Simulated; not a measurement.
This Pd2PtSe6 structure is the end of a relaxation. The cell was found from a structure generator's guess, not taken from experiment.

These are results of an electronic-structure code, DFT PBE, scalar-relativistic, plane waves, PAW, not measurements. Cutoff 420 eV, Γ-centred mesh, Gaussian smearing, no spin polarisation.

```
Pd Pt Se
1.0
     6.57748    0.00000    0.00000
    -3.28874    5.69626    0.00000
     0.00000    0.00000    5.03194
Pd Pt Se
2 1 6
Cartesian
  3.2887 1.8988 0.0000
  0.0000 3.7975 0.0000
  0.0000 0.0000 0.0000
  -1.0883 1.8851 1.2908
  2.2004 3.8112 1.2908
  2.1767 0.0000 1.2908
  1.0883 1.8851 3.7411
  -2.2004 3.8112 3.7411
  4.4008 0.0000 3.7411
```

Formation energies are uncorrected and refer to the elements' standard structures at the same level.

Question: What space group does it have?

Answer: P-31m (No. 162). Conventional cell: a = 6.577 Å, c = 5.032 Å. Pd is surrounded by 6 Se at 2.55 Å; around Pt lie 6 Se at 2.53 Å; Se has 1 Pt at 2.53 Å and 2 Pd at 2.55 Å.

Question: How far does it lie from the elements in energy?

Answer: −0.31 eV/atom. Whether it is stable depends on the other phases of the system, which aren't compared here.

Question: Is it a metal?

Answer: Yes, bands cross the Fermi level on the 6×6×8 mesh.

The last run used a 6×6×8 mesh (in the run's order of axes) for its 9-atom cell and Gaussian smearing of 0.10 eV. No dispersion correction is applied, so the spacing and binding between layers, chains or molecules are poorly described. These runs have no spin–orbit coupling, which can matter for Pt. The reference form of Se is held partly by dispersion forces, which this level lacks. Symmetry constrained the relaxation, so the result can be a saddle point.

Wall time of the runs with 9 atoms in the input, where recorded: PBE single point (3 runs), 12 to 56 s each; PBE cell relaxation (2 runs), 88 s to 4 min each. They ran on one thread of Intel Xeon at 2.7 GHz. Launch command: `dft run input.yaml --threads 1 --pin off --max-ram 2560MiB --backend cpu --events-out ev --progress --plain --runs-dir out`. Each time covers all that its run computed. The hosts were shared, and the program was a development build.
